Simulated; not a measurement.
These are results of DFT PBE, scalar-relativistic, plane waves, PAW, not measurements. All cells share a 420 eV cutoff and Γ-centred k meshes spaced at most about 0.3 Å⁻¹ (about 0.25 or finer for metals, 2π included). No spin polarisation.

All energies are static (0 K, no zero-point motion).

Two relaxed structures of Ba₂Yb₂Si:

A.

```
CELL_PARAMETERS angstrom
-2.19787 2.19787 9.77613
2.19787 -2.19787 9.77613
2.19787 2.19787 -9.77613
ATOMIC_POSITIONS crystal
Ba 0.75000 0.25000 0.50000
Ba 0.25000 0.75000 0.50000
Yb 0.42229 0.42229 0.00000
Yb 0.57771 0.57771 0.00000
Si 0.00000 0.00000 0.00000
```

B.

```
CELL_PARAMETERS angstrom
-2.22626 2.22626 10.64801
2.22626 -2.22626 10.64801
2.22626 2.22626 -10.64801
ATOMIC_POSITIONS crystal
Ba 0.58178 0.58178 0.00000
Ba 0.41822 0.41822 0.00000
Yb 0.75000 0.25000 0.50000
Yb 0.25000 0.75000 0.50000
Si 0.00000 0.00000 0.00000
```

Question: Which arrangement of the elements on these sites is preferred, and by what margin?

Answer: B is lower, by 0.33 eV/atom. The two share one framework of sites and differ in which element sits where. A has space group I4/mmm (No. 139), 37.8 Å³/atom and no gap on its mesh; B has space group I4/mmm (No. 139), 42.2 Å³/atom and no gap. Counting Ba or Yb atoms around Si (for each partner element, those within 1.25 times its shortest distance or 1.15 times the sum of covalent radii, where it is the nearest in units of that sum or under 1.3), A and B both have Si 8. The lower one is the more open, so pressure narrows the difference. Even the lower one lies +0.25 eV/atom against the reference forms of the elements (uncorrected), so neither is stable at this level. In A, around Ba lie 4 Ba at 3.11 Å, 4 Yb at 4.02 Å and 4 Ba at 4.40 Å; Yb has 1 Yb at 3.04 Å, 4 Si at 3.46 Å and 4 Ba at 4.02 Å; Si has 8 Yb at 3.46 Å. In B, Ba has 1 Ba at 3.48 Å, 4 Si at 3.60 Å, 4 Yb at 4.22 Å and 4 Ba at 4.45 Å; Yb has 4 Yb at 3.15 Å and 4 Ba at 4.22 Å; Si is surrounded by 8 Ba at 3.60 Å and 4 Si at 4.45 Å. Both come from invented guesses. The lowest form computed isn't among them: it has space group P-3m1 (No. 164), 44.7 Å³/atom and lies 42 meV/atom below the best shown.

The 4f shell of Yb is treated without a Hubbard U.
